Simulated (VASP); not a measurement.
# Be: relaxation with set parts of the cell free, by free to move

Be, P-1 (no. 2), 2 atoms in the cell. LDA, constrained relaxation; PAW potentials Be (LDA set).

| Free to move | Volume (Å³/atom) | Pressure in a fresh run at the final cell (GPa) | Pressure printed at the end of the relaxation (GPa) | Ionic steps, all stages | Electronic steps, all stages | Time (s) |
|---|---|---|---|---|---|---|
| atoms | 8.237 | -9.54 | -9.54 | 8 | 45 | 17 |
| atoms, shape and volume | 7.573 | -0.03 | -0.03 | 9 | 53 | 20 |
| atoms and shape at fixed volume | 8.237 | -9.60 | -9.60 | 9 | 49 | 20 |
| shape alone | 8.237 | -9.52 | -9.52 | 7 | 42 | 16 |
| shape and volume | 7.576 | 0.00 | 0.00 | 9 | 49 | 18 |
| volume alone | 7.589 | -0.04 | -0.04 | 5 | 39 | 14 |
| atoms and volume | 7.578 | 0.00 | 0.00 | 9 | 52 | 19 |
| atoms and the z components of the lattice | 8.043 | -6.73 | -6.73 | 10 | 52 | 19 |
| atoms and the x and y components of the lattice | 7.745 | -3.04 | -3.04 | 10 | 50 | 19 |
| atoms and the y and z components of the lattice | 7.771 | -3.06 | -3.06 | 8 | 49 | 18 |

Limits: the start was distorted on purpose (random strain, atoms moved at random), so the space group given is the start's and not the crystal's.

## Input of the first row

INCAR.step1:
```
SYSTEM = Be
PREC     = Accurate       ! precision mode
ENCUT    = 350            ! plane-wave cutoff, eV
EDIFF    = 1E-6           ! SCF threshold, eV
ISMEAR   = 1              ! smearing method
SIGMA    = 0.1            ! smearing width, eV
LREAL    = .False.        ! projectors in reciprocal space
LASPH    = .True.         ! aspherical terms in the spheres
NELM     = 100            ! most SCF steps
ALGO     = Normal         ! electronic algorithm
LWAVE    = .False.        ! write WAVECAR
LCHARG   = .False.        ! write CHGCAR
GGA      = CA             ! functional
IBRION   = 2              ! ionic algorithm
NSW      = 80             ! ionic steps
ISIF     = 2              ! what is computed and relaxed
EDIFFG   = -0.01          ! ionic threshold
POTIM    = 0.5            ! step
ISYM     = 0            
KPAR     = 4             
```

INCAR.step3, as INCAR.step1 but for:
```
- IBRION = 2
- NSW = 80
- EDIFFG = -0.01
- POTIM = 0.5
+ NSW = 0
```

KPOINTS:
```
k-points
0
Gamma
  12 12 7
```

POSCAR.step1:
```
Be
1.0
    2.2931980000     -0.0055020000     -0.0023600000
   -1.1513640000      1.9997970000      0.0113480000
   -0.0037010000      0.0184140000      3.5972670000
Be
2
Direct
    0.6828390000      0.3323560000      0.7492530000
    0.3171610000      0.6676440000      0.2507470000
```

POSCAR.step3:
```
Be
1.0
    2.2931980000     -0.0055020000     -0.0023600000
   -1.1513640000      1.9997970000      0.0113480000
   -0.0037010000      0.0184140000      3.5972670000
Be
2
Direct
    0.6653674940      0.3320385039      0.7499023295
    0.3346325060      0.6679614961      0.2500976705
```

Commands (each step's output is kept before the next begins):
```
cat potpaw_LDA.64/Be/POTCAR > POTCAR
cp INCAR.step1 INCAR
cp POSCAR.step1 POSCAR
mpirun -np 4 vasp_std > vasp.out
cp CONTCAR POSCAR
mpirun -np 4 vasp_std > vasp.out
# POSCAR: the CONTCAR of the step before
cp INCAR.step3 INCAR
cp POSCAR.step3 POSCAR
mpirun -np 4 vasp_std > vasp.out
```

Changes of the last row against the first:
```
(steps 1 and 2)
- ISIF = 2
+ ISIF = 3
+ LATTICE_CONSTRAINTS = .FALSE. .TRUE. .TRUE.
```

VASP 6.6.1 took 17 s on 4 cores (AMD EPYC 7R13 (Zen 3)), a shared host.
